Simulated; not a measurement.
Method: DFT PBE, scalar-relativistic, plane waves, PAW. All cells share a 420 eV cutoff and Γ-centred k meshes spaced at most about 0.3 Å⁻¹ (about 0.25 or finer for metals, 2π included). No spin polarisation.

Each guess is relaxed in cell and atoms at zero pressure, on a coarse mesh first where it starts far from rest and then on a converged one. The steps can't lower the symmetry of the start, but it can rise. Energies are static (0 K, no zero-point motion).

Two unrelaxed guesses for Hf3GeRu:

A.

```xyz
5
Lattice="4.4808 0.0000 0.0000 0.0000 4.4808 0.0000 0.0000 0.0000 4.4808" Properties=species:S:1:pos:R:3 pbc="T T T"
Hf    2.2404    0.0000    0.0000
Hf    0.0000    2.2404    0.0000
Hf    0.0000    0.0000    2.2404
Ge    2.2404    2.2404    2.2404
Ru    0.0000    0.0000    0.0000
```

B.

```xyz
10
Lattice="6.1536 0.0000 0.0000 -3.0768 5.3292 0.0000 0.0000 0.0000 5.2784" Properties=species:S:1:pos:R:3 pbc="T T T"
Hf   -1.6258    4.4915    1.4632
Hf    1.4510    0.8378    4.1024
Hf    0.0000    1.6755    1.4632
Hf    4.7026    0.8378    4.1024
Hf    1.6258    4.4915    1.4632
Hf    3.0768    3.6537    4.1024
Ge    0.0000    0.0000    0.0074
Ge    0.0000    0.0000    2.6466
Ru    0.0000    3.5528    3.9588
Ru    3.0769    1.7764    1.3196
```

Task: Which guess leads to the lower structure, and by how much?

Result: B ends lower, by 167 meV/atom. A: Pm-3m at 18.0 Å³/atom → Pm-3m (antiperovskite type) at 24.2 Å³/atom; B: P6_3mc at 17.3 Å³/atom → P6_3/mmc at 20.8 Å³/atom. Counting Hf or Ru atoms around Ge (for each partner element, those within 1.25 times its shortest distance or 1.15 times the sum of covalent radii, where it is the nearest in units of that sum or under 1.3; the shortest distance is added where it is long for a bond), the end of A has Ge 12 from 3.5 Å and the end of B has Ge 6. The end of B holds Ge–Ge chains (shortest 2.31 Å); in the end of A the shortest Ge–Ge distance is 4.95 Å. End of A. Conventional cell: a = 4.945 Å. Around Hf lie 2 Ru at 2.47 Å, 4 Ge at 3.50 Å and 8 Hf at 3.50 Å; around Ge lie 12 Hf at 3.50 Å; Ru has 6 Hf at 2.47 Å. End of B. Conventional cell: a = 7.210 Å, c = 4.615 Å. Hf has 2 Ge at 2.69 Å, 2 Ru at 2.88 Å, 2 Hf at 2.99 Å and 4 Hf at 3.35 Å; Ge is surrounded by 2 Ge at 2.31 Å and 6 Hf at 2.69 Å; around Ru lie 6 Hf at 2.88 Å.

Ends held by symmetry can be saddle points. Even the lowest of the cells shown lies +0.16 eV/atom against the elements. These runs have no spin–orbit coupling, which can matter for Hf. Some types were kept out of the candidates beforehand, so the set may lack a known form.
